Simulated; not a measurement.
All numbers below come from DFT PBE, scalar-relativistic, plane waves, PAW. All cells share a 420 eV cutoff and Γ-centred k meshes spaced about 0.3 Å⁻¹ or finer (0.25 for metals, 2π included). No spin polarisation.

Relaxed structures of ScB2P3, with energies over the first row. Coordination counts P atoms around B and Sc (those within 1.25 times the shortest such distance or 1.15 times the sum of covalent radii).

| # | form | sites | V (Å³/atom) | coordination | ΔE (meV/atom) |
| --- | --- | --- | --- | --- | --- |
| 1 | Cmc2_1 | Sc 4a; B 8b; P 4a, 8b | 15.0 | Sc 5, B 4 | 0 |
| 2 | P3m1 | Sc 1b; B 1a, 1c; P 1a, 1c, 1b | 14.7 | Sc 4, B 4 | 120 |

A further structure, relaxed alike:

```
Sc B P
1.0
     3.25626    0.00000    0.00000
    -1.62813    2.82000    0.00000
     0.00000    0.00000    8.96828
Sc B P
1 2 3
Direct
  0.00000 0.00000 0.97310
  0.00000 0.00000 0.68145
  0.33333 0.66667 0.39105
  0.00000 0.00000 0.46261
  0.33333 0.66667 0.17416
  0.66667 0.33333 0.75763
```

Task: Where does it fall in the ranking, and at what energy?

Result: It is the lowest, 71 meV/atom below row 1, with space group P3m1 (No. 156) and 13.7 Å³/atom. The shortest distance is 1.95 Å (B–P) in this cell and 1.97 Å (B–P) in row 1. Sc has 6 P at 2.60–2.70 Å, 1 B at 2.62 Å and 6 Sc at 3.26 Å; around B on its first site lie 4 P at 1.96–2.00 Å and 1 Sc at 2.62 Å; around B on its second site lie 4 P at 1.95–1.99 Å; P on its first site has 4 B at 1.96–1.99 Å; 2 more sites not described.

Trial moments fell under 0.15 μB along the way in P3m1 and Cmc2_1; another start might hold them. The further cell has imaginary phonons (to 54i cm⁻¹ on its k mesh, which matters in a metal), so it may be a saddle point. A kick in its own cell came back all the same. With atoms moved at random, row 1 came back. Row 2 had no clear such test and can be a saddle point. Some types were kept out of the candidates beforehand, so the set may lack a known form.

Wall-clock times, where recorded: PBE single point (3 runs, 6 to 12 atoms), 6.6 to 32 s each on one thread; PBE cell relaxation (3 runs, 6 to 12 atoms), 30 s to 2.2 min each on one thread; PBE phonon run, 5.1 min on 3 threads. They ran on Intel Xeon 6975P-C (Granite Rapids). Launch command of the longest: `dft run input.yaml --threads 3 --pin off --max-ram 7680MiB --backend cpu --events-out ev --progress --plain --runs-dir out`. This isn't a like-for-like benchmark. The hosts were shared, and the program was a development build.
